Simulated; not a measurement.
The calculation used DFT PBE, scalar-relativistic, plane waves, PAW. Settings: cutoff 420 eV, Γ-centred meshes spaced at most about 0.3 Å⁻¹, and about 0.25 Å⁻¹ or finer for metals (2π included), Gaussian smearing. No spin polarisation.

These are static total energies at zero pressure.

Question: Order these relaxed structures of Al3GaIr by energy, lowest first, with the energy over the lowest of them.
A.

Space group P4/mmm (No. 123). a = 4.776 Å, b = 4.776 Å, c = 4.803 Å, α = 90.00°, β = 90.00°, γ = 90.00°
```csv
atom,site,symmetry,x,y,z
Al,1d,4/mmm,0.5000,0.5000,0.5000
Al,2f,mmm.,0.5000,0.0000,0.0000
Ga,1b,4/mmm,0.0000,0.0000,0.5000
Ir,1a,4/mmm,0.0000,0.0000,0.0000
```

B.

Space group P4/mmm (No. 123). a = 3.377 Å, b = 3.377 Å, c = 7.902 Å, α = 90.00°, β = 90.00°, γ = 90.00°
```csv
atom,site,symmetry,x,y,z
Al,2g,4mm,0.0000,0.0000,0.8335
Al,1b,4/mmm,0.0000,0.0000,0.5000
Ga,1d,4/mmm,0.5000,0.5000,0.5000
Ir,1c,4/mmm,0.5000,0.5000,0.0000
```

C.

Space group P3m1 (No. 156). a = 4.329 Å, b = 4.329 Å, c = 5.146 Å, α = 90.00°, β = 90.00°, γ = 120.00°
```csv
atom,site,symmetry,x,y,z
Al,1b,3m.,0.3333,0.6667,0.9045
Al,1c,3m.,0.6667,0.3333,0.3864
Al,1a,3m.,0.0000,0.0000,0.6591
Ga,1a,3m.,0.0000,0.0000,0.1714
Ir,1c,3m.,0.6667,0.3333,0.8786
```

D.

Space group Cm (No. 8). a = 8.100 Å, b = 4.082 Å, c = 5.146 Å, α = 90.00°, β = 96.04°, γ = 90.00°
```json
{"atom": "Al", "site": "2a", "symmetry": "m", "x": "0.0160", "y": "0.0000", "z": "0.9216"}
{"atom": "Al", "site": "2a", "symmetry": "m", "x": "0.1270", "y": "0.5000", "z": "0.3694"}
{"atom": "Al", "site": "2a", "symmetry": "m", "x": "0.3416", "y": "0.0000", "z": "0.6673"}
{"atom": "Ga", "site": "2a", "symmetry": "m", "x": "0.3096", "y": "0.0000", "z": "0.1793"}
{"atom": "Ir", "site": "2a", "symmetry": "m", "x": "0.2049", "y": "0.5000", "z": "0.8624"}
```

Answer: D (0 meV/atom), C (62 meV/atom), A (430 meV/atom), B (516 meV/atom). Counting all near atoms (those within 1.25 times the shortest distance at each site; a plus sign parts nearer from farther groups; a slash parts the counts of unlike sites): D has Al 6+3/10/11, Ga 10, Ir 10; C has Al 8/3+6/11, Ga 11, Ir 11; A has Al 2/12+8, Ga 2, Ir 6; B has Al 4+2/6, Ga 4, Ir 8+4. Origin: A, B and C, invented; D, invented, then shaken at random and relaxed again. Shaken at random and relaxed again, C falls into D, 62 meV/atom lower, so it is a saddle point or a shallow minimum.

These runs have no spin–orbit coupling, which can matter for Ir. Cells without such a test can be saddle points. Some types were kept out of the candidates beforehand, so the set may lack a known form.
